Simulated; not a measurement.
What does the program print for the nuclei with this input?

The cell is a diffraction structure from the COD whose atoms were relaxed with PBE, the cell held.

```yaml
crystal:
  lattice:
    - [7.5205, -2.9285, 0.0]
    - [7.5205, 2.9285, 0.0]
    - [-2.1853019305, 0.0, 9.8556319165]
  atoms:
    - { symbol: Rb, position: [0.7539722307, 0.2460277693, 0.25] }
    - { symbol: Rb, position: [0.2460277693, 0.7539722307, 0.75] }
    - { symbol: Rb, position: [0.9639938862, 0.4183097171, 0.6519912232] }
    - { symbol: Rb, position: [0.5816902829, 0.0360061138, 0.8480087768] }
    - { symbol: Rb, position: [0.0360061138, 0.5816902829, 0.3480087768] }
    - { symbol: Rb, position: [0.4183097171, 0.9639938862, 0.1519912232] }
    - { symbol: H, position: [0.5, 0.5, 0.0] }
    - { symbol: H, position: [0.5, 0.5, 0.5] }
    - { symbol: S, position: [0.163628607, 0.6040416279, 0.0358451114] }
    - { symbol: S, position: [0.3959583721, 0.836371393, 0.4641548886] }
    - { symbol: S, position: [0.836371393, 0.3959583721, 0.9641548886] }
    - { symbol: S, position: [0.6040416279, 0.163628607, 0.5358451114] }
    - { symbol: O, position: [0.3104243881, 0.6664556971, 0.0563835754] }
    - { symbol: O, position: [0.3335443029, 0.6895756119, 0.4436164246] }
    - { symbol: O, position: [0.6895756119, 0.3335443029, 0.9436164246] }
    - { symbol: O, position: [0.6664556971, 0.3104243881, 0.5563835754] }
    - { symbol: O, position: [0.3232582351, 0.3688053672, 0.0971829587] }
    - { symbol: O, position: [0.6311946328, 0.6767417649, 0.4028170413] }
    - { symbol: O, position: [0.6767417649, 0.6311946328, 0.9028170413] }
    - { symbol: O, position: [0.3688053672, 0.3232582351, 0.5971829587] }
    - { symbol: O, position: [0.115114203, 0.5790564308, 0.8872020527] }
    - { symbol: O, position: [0.4209435692, 0.884885797, 0.6127979473] }
    - { symbol: O, position: [0.884885797, 0.4209435692, 0.1127979473] }
    - { symbol: O, position: [0.5790564308, 0.115114203, 0.3872020527] }
    - { symbol: O, position: [0.9349248474, 0.8092776071, 0.1042722648] }
    - { symbol: O, position: [0.1907223929, 0.0650751526, 0.3957277352] }
    - { symbol: O, position: [0.0650751526, 0.1907223929, 0.8957277352] }
    - { symbol: O, position: [0.8092776071, 0.9349248474, 0.6042722648] }
kpoints:
  mp_grid: { grid: [4, 4, 2] }
scf:
  occupations: { method: fermi_dirac, width: 0.02 }
hamiltonian:
  xc: r2scan
  pseudopotentials: { kind: paw }
output:
  forces: true
  stress: true
  populations: true
  efg:
    quadrupole_moments_barn: { Rb: 0.1335, H: 0.00285783, S: -0.0694, O: -0.02558 }
    contact_densities: true
```

```sh
dft run input.yaml --threads 1 --pin off --max-ram 3072MiB --backend cpu --events-out ev --progress --plain --runs-dir out
```

Of the output, the block on the nuclei alone is shown; the set-up, the SCF iterations, energies, forces and stress are cut. One atom of each set with nearly equal values is shown.

```
--- PAW observables at the nuclei: V_zz in 10²¹ V/m², potentials from the cell's mean, atoms counted from 1 ---
  atom   1  Rb V_zz =    -4.035059   η = 0.0316   by run symmetry: allowed   C_q = -13.0252 MHz
            electrostatic potential = -5305.226170 V   contact ρ = 361685.649205 e/Å³
  atom   3  Rb V_zz =    +2.467639   η = 0.4291   by run symmetry: allowed   C_q = +7.9656 MHz
            electrostatic potential = -5304.924008 V   contact ρ = 361685.337176 e/Å³
  atom   7  H  V_zz =    -0.277336   η = 0.4219   by run symmetry: allowed   C_q = -0.0192 MHz
            electrostatic potential = -36.532678 V   contact ρ = 2.147230 e/Å³
  atom   9  S  V_zz =    +3.433932   η = 0.1293   by run symmetry: allowed   C_q = -5.7624 MHz
            electrostatic potential = -1623.761790 V   contact ρ = 19725.782724 e/Å³
  atom  13  O  V_zz =   +14.089373   η = 0.5607   by run symmetry: allowed   C_q = -8.7146 MHz
            electrostatic potential = -619.474466 V   contact ρ = 2152.603049 e/Å³
  atom  17  O  V_zz =   +13.607466   η = 0.0446   by run symmetry: allowed   C_q = -8.4165 MHz
            electrostatic potential = -620.147144 V   contact ρ = 2153.314800 e/Å³
  atom  21  O  V_zz =   +13.671521   η = 0.0339   by run symmetry: allowed   C_q = -8.4561 MHz
            electrostatic potential = -620.134540 V   contact ρ = 2153.271913 e/Å³
  atom  25  O  V_zz =   +13.583915   η = 0.0385   by run symmetry: allowed   C_q = -8.4019 MHz
            electrostatic potential = -620.086721 V   contact ρ = 2153.348515 e/Å³
```

Hardware: 1 thread of Intel Xeon 6975P-C (Granite Rapids) (x86_64; 16 cores open to the job, memory cap 3.0 GiB, no GPU), a shared host with a load of 0.5 a core. Wall time 72 s, CPU time 72 s, peak memory 2.3 GiB.

The largest force is 0.8 eV/Å, so the atoms aren't at the calculated equilibrium and relaxing them would move these values. Without spin–orbit coupling (the program notes it for Rb) the gradients can shift by some per cent, and by up to a factor of two, as the program warns.
